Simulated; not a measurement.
All numbers below come from an electronic-structure code, DFT PBE, scalar-relativistic, plane waves, PAW. All cells share a 420 eV cutoff and Γ-centred k meshes spaced at most about 0.3 Å⁻¹ (about 0.25 or finer for metals, 2π included). Spin is collinear.

Temperature and zero-point effects are left out.

Two forms of TiCrC₄N₄ were relaxed alike.

1. (opposed, unequal moments (Cr +2.5, Ti -0.6 μB) on the magnetic atoms; signs in the order of the file + − 0 0 0 0 0 0 0 0)

```yaml
crystal:
  lattice:
    - [6.04123, 0.00000, 0.00000]
    - [0.00000, 6.04123, 0.00000]
    - [0.00000, 0.00000, 6.04123]
  atoms:
    - { symbol: Cr, position: [0.50000, 0.50000, 0.50000] }
    - { symbol: Ti, position: [0.00000, 0.00000, 0.00000] }
    - { symbol: C, position: [0.20041, 0.20041, 0.20041] }
    - { symbol: C, position: [0.20041, 0.79959, 0.79959] }
    - { symbol: C, position: [0.79959, 0.20041, 0.79959] }
    - { symbol: C, position: [0.79959, 0.79959, 0.20041] }
    - { symbol: N, position: [0.31333, 0.31333, 0.31333] }
    - { symbol: N, position: [0.31333, 0.68667, 0.68667] }
    - { symbol: N, position: [0.68667, 0.31333, 0.68667] }
    - { symbol: N, position: [0.68667, 0.68667, 0.31333] }
```

2. (parallel moments up to 2.4 μB, with smaller opposite ones on Ti)

```yaml
crystal:
  lattice:
    - [5.91667, 0.00000, 0.00000]
    - [0.00000, 5.91667, 0.00000]
    - [0.00000, 0.00000, 5.91667]
  atoms:
    - { symbol: Ti, position: [0.50000, 0.50000, 0.50000] }
    - { symbol: Cr, position: [0.00000, 0.00000, 0.00000] }
    - { symbol: C, position: [0.19334, 0.19334, 0.19334] }
    - { symbol: C, position: [0.19334, 0.80666, 0.80666] }
    - { symbol: C, position: [0.80666, 0.19334, 0.80666] }
    - { symbol: C, position: [0.80666, 0.80666, 0.19334] }
    - { symbol: N, position: [0.30962, 0.30962, 0.30962] }
    - { symbol: N, position: [0.30962, 0.69038, 0.69038] }
    - { symbol: N, position: [0.69038, 0.30962, 0.69038] }
    - { symbol: N, position: [0.69038, 0.69038, 0.30962] }
```

Question: Which placement of the atoms is lower in energy, and by how much?

Answer: Cell 2 is lower, by 117 meV/atom. The two share one framework of sites and differ in which element sits where. Cell 1 has space group P-43m (No. 215), 22.0 Å³/atom and no gap on its mesh; cell 2 has space group P-43m (No. 215), 20.7 Å³/atom and no gap. The shortest distance is 1.18 Å (C–N) in cell 1 and 1.19 Å (C–N) in cell 2. Their magnetic states differ too, which can make part of the margin. The denser one is the lower, and pressure would at first widen the difference. Even the lower one lies +0.20 eV/atom against the reference forms of the elements (uncorrected), so neither is stable at this level. In cell 1, Cr has 4 N at 1.95 Å; around Ti lie 4 C at 2.10 Å; C has 1 N at 1.18 Å and 1 Ti at 2.10 Å; N is surrounded by 1 C at 1.18 Å and 1 Cr at 1.95 Å. In cell 2, Ti has 4 N at 1.95 Å; Cr has 4 C at 1.98 Å; C is surrounded by 1 N at 1.19 Å and 1 Cr at 1.98 Å; N is surrounded by 1 C at 1.19 Å and 1 Ti at 1.95 Å. Both come from invented guesses.

In such compounds of Cr and Ti a zero gap at this level may well be an artefact, since no Hubbard U is applied. The magnetic state reached may not be the lowest. Cells relaxed within their symmetry can be saddle points.
